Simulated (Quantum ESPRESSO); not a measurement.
A run of Quantum ESPRESSO 7.5:

File pw.in:

```
&CONTROL
  calculation = 'scf'
  prefix = 'pwscf'
  outdir = './tmp'
  pseudo_dir = './pseudo'
  tprnfor = .true.
  tstress = .true.
  disk_io = 'low'
/
&SYSTEM
  ibrav = 0
  nat = 2
  ntyp = 2
  ecutwfc = 45
  ecutrho = 360
  nbnd = 15
  input_dft = 'wc'
  occupations = 'smearing'
  smearing = 'mv'
  degauss = 0.01469973
/
&ELECTRONS
  conv_thr = 4d-10
  electron_maxstep = 120
  mixing_beta = 0.5
/
ATOMIC_SPECIES
Ti    47.8670 ti_pbe_v1.4.uspp.F.UPF
As    74.9216 as_pbe_v1.uspp.F.UPF
CELL_PARAMETERS angstrom
   3.1946100000    0.0000000000    0.0000000000
   0.0000000000    3.1946100000    0.0000000000
   0.0000000000    0.0000000000    3.1946100000
ATOMIC_POSITIONS angstrom
Ti     1.5973050000    1.5973050000    1.5973050000
As     0.0000000000    0.0000000000    0.0000000000
K_POINTS automatic
8 8 8 0 0 0
```

File relax.in:

```
&CONTROL
  calculation = 'vc-relax'
  prefix = 'pwscf'
  outdir = './tmp'
  pseudo_dir = './pseudo'
  tprnfor = .true.
  tstress = .true.
  disk_io = 'low'
  nstep = 40
  forc_conv_thr = 0.0001
  etot_conv_thr = 1d-06
/
&SYSTEM
  ibrav = 0
  nat = 2
  ntyp = 2
  ecutwfc = 45
  ecutrho = 360
  nbnd = 15
  input_dft = 'wc'
  occupations = 'smearing'
  smearing = 'mv'
  degauss = 0.01469973
/
&ELECTRONS
  conv_thr = 4d-10
  electron_maxstep = 120
  mixing_beta = 0.5
/
&IONS
  ion_dynamics = 'bfgs'
/
&CELL
  cell_dynamics = 'bfgs'
  press = 0
  press_conv_thr = 0.2
/
ATOMIC_SPECIES
Ti    47.8670 ti_pbe_v1.4.uspp.F.UPF
As    74.9216 as_pbe_v1.uspp.F.UPF
CELL_PARAMETERS angstrom
   3.1946100000    0.0000000000    0.0000000000
   0.0000000000    3.1946100000    0.0000000000
   0.0000000000    0.0000000000    3.1946100000
ATOMIC_POSITIONS angstrom
Ti     1.5973050000    1.5973050000    1.5973050000
As     0.0000000000    0.0000000000    0.0000000000
K_POINTS automatic
8 8 8 0 0 0
```

File scf2.in:

```
&CONTROL
  calculation = 'scf'
  prefix = 'pwscf'
  outdir = './tmp'
  pseudo_dir = './pseudo'
  tprnfor = .true.
  tstress = .true.
  disk_io = 'low'
/
&SYSTEM
  ibrav = 0
  nat = 2
  ntyp = 2
  ecutwfc = 45
  ecutrho = 360
  nbnd = 15
  input_dft = 'wc'
  occupations = 'smearing'
  smearing = 'mv'
  degauss = 0.01469973
/
&ELECTRONS
  conv_thr = 1d-13
  electron_maxstep = 120
  mixing_beta = 0.5
  startingpot = 'file'
  startingwfc = 'file'
/
ATOMIC_SPECIES
Ti    47.8670 ti_pbe_v1.4.uspp.F.UPF
As    74.9216 as_pbe_v1.uspp.F.UPF
CELL_PARAMETERS angstrom
   3.1595043852    0.0000000000    0.0000000000
   0.0000000000    3.1595043852    0.0000000000
   0.0000000000    0.0000000000    3.1595043852
ATOMIC_POSITIONS angstrom
Ti     1.5797521926    1.5797521926    1.5797521926
As     0.0000000000    0.0000000000    0.0000000000
K_POINTS automatic
8 8 8 0 0 0
```

The input ph.in:

```
phonons of TiAs
&INPUTPH
  prefix = 'pwscf'
  outdir = './tmp'
  tr2_ph = 1d-18
  fildyn = 'dyn'
  niter_ph = 90
  alpha_mix(1) = 0.4
/
0.0000000000 0.0000000000 0.0000000000
```

dynmat.in

```
&INPUT
  fildyn = 'dyn'
  asr = 'crystal'
  filout = 'dynmat.disp'
  fileig = 'dynmat.eig'
/
```

Potentials or basis: GBRV 1.5 PBE.

Command:

```bash
$ OMP_NUM_THREADS=1 pw.x -in pw.in > pw.out
$ OMP_NUM_THREADS=1 pw.x -in relax.in > relax.out
$ OMP_NUM_THREADS=1 pw.x -in scf2.in > scf2.out
$ OMP_NUM_THREADS=1 ph.x -in ph.in > ph.out
$ OMP_NUM_THREADS=1 dynmat.x -in dynmat.in > dynmat.out
```

Hardware: 1 thread of Arm Neoverse V2, on a shared host.

Q: Estimate the wall time of this run.

A: Wall time 2.6 min on 1 thread of Arm Neoverse V2 (shared host), peak memory 0.13 GiB. Counts: scf iterations 58, k pools 1, bands 15, ion steps 4, k points 35, g dense 25413.
